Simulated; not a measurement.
LaTa3O: competing structures

The calculation used DFT PBE, scalar-relativistic, plane waves, PAW. Settings: cutoff 420 eV, Γ-centred meshes spaced at most about 0.3 Å⁻¹, and about 0.25 Å⁻¹ or finer for metals (2π included), Gaussian smearing. No spin polarisation.

Energies over the elements count from the elements' standard structures at the same level (O₂ as a molecule), with no fitted energy shifts.

All energies are static (0 K, no zero-point motion). Larger cells and other orderings weren't all tried, so the list isn't exhaustive. These runs have no spin–orbit coupling, which can matter for Ta.

Invented guesses were relaxed alike, and ends that match in structure were merged. ΔE counts from the first row. Coordination counts La or Ta atoms around O (for each partner element, those within 1.25 times its shortest distance or 1.15 times the sum of covalent radii, where it is the nearest in units of that sum or under 1.3; a plus sign parts groups by distance over the sum of covalent radii). The ends were matched against large subsets of the Crystallography Open Database and the Materials Project, so a missing match doesn't prove that a structure is unreported.

```json
{"#": "1", "reached from": "CsPbI3 type (Pm-3m)", "type and space group": "antiperovskite, Pm-3m (No. 221)", "atoms": "5", "Å³/atom": "18.1", "coordination": "O 6", "ΔE (meV/atom)": "0", "gap on mesh (eV)": "0.00", "in databases": "no match"}
{"#": "2", "reached from": "CsNiBr3 type (P6_3/mmc)", "type and space group": "P6_3/mmc (No. 194)", "atoms": "10", "Å³/atom": "19.2", "coordination": "O 6", "ΔE (meV/atom)": "59", "gap on mesh (eV)": "0.00", "in databases": "no match"}
{"#": "3", "reached from": "random cell", "type and space group": "P6/mmm (No. 191)", "atoms": "5", "Å³/atom": "23.4", "coordination": "O 2+6", "ΔE (meV/atom)": "657", "gap on mesh (eV)": "0.00", "in databases": "no match"}
```

The lowest: Space group Pm-3m (No. 221), cubic, a = 4.487 Å. Around La lie 12 Ta at 3.17 Å, 8 O at 3.89 Å and 6 La at 4.49 Å; Ta is surrounded by 2 O at 2.24 Å, 4 La at 3.17 Å and 8 Ta at 3.17 Å; around O lie 6 Ta at 2.24 Å. Its energy over the elements is −0.17 eV/atom. Whether it is stable depends on the other phases of the system, which aren't compared here. An observed structure of this formula, if there is one, may be missing.

```
CELL_PARAMETERS angstrom
4.48711 0.00000 0.00000
0.00000 4.48711 0.00000
0.00000 0.00000 4.48711
ATOMIC_POSITIONS crystal
La 0.50000 0.50000 0.50000
Ta 0.00000 0.00000 0.50000
Ta 0.00000 0.50000 0.00000
Ta 0.50000 0.00000 0.00000
O 0.00000 0.00000 0.00000
```

The second: Space group P6_3/mmc (No. 194), hexagonal, a = 6.666 Å, c = 4.982 Å. La is surrounded by 12 Ta at 3.23–3.34 Å; Ta has 2 O at 2.19 Å, 6 Ta at 3.07–3.11 Å, 4 La at 3.23–3.34 Å and 2 Ta at 3.55 Å; around O lie 6 Ta at 2.19 Å and 2 O at 2.49 Å. Counting La or Ta atoms around O, the first and the second both have O 6. Cells relaxed within their symmetry can be saddle points.

```cif
data_structure
_symmetry_space_group_name_H-M 'P 1'
_symmetry_Int_Tables_number 1
_cell_length_a 6.6662
_cell_length_b 6.6662
_cell_length_c 4.9822
_cell_angle_alpha 90.000
_cell_angle_beta 90.000
_cell_angle_gamma 120.000
_cell_volume 191.74
loop_
_atom_site_label
_atom_site_type_symbol
_atom_site_fract_x
_atom_site_fract_y
_atom_site_fract_z
_atom_site_occupancy
La1 La 0.33333 0.66667 0.75000 1
La2 La 0.66667 0.33333 0.25000 1
Ta1 Ta 0.15569 0.31138 0.25000 1
Ta2 Ta 0.84431 0.15569 0.75000 1
Ta3 Ta 0.68862 0.84431 0.25000 1
Ta4 Ta 0.84431 0.68862 0.75000 1
Ta5 Ta 0.15569 0.84431 0.25000 1
Ta6 Ta 0.31138 0.15569 0.75000 1
O1 O 0.00000 0.00000 0.00000 1
O2 O 0.00000 0.00000 0.50000 1
```

Some structure types and database cells were kept out of the candidates from the start, so a known form may be missing.
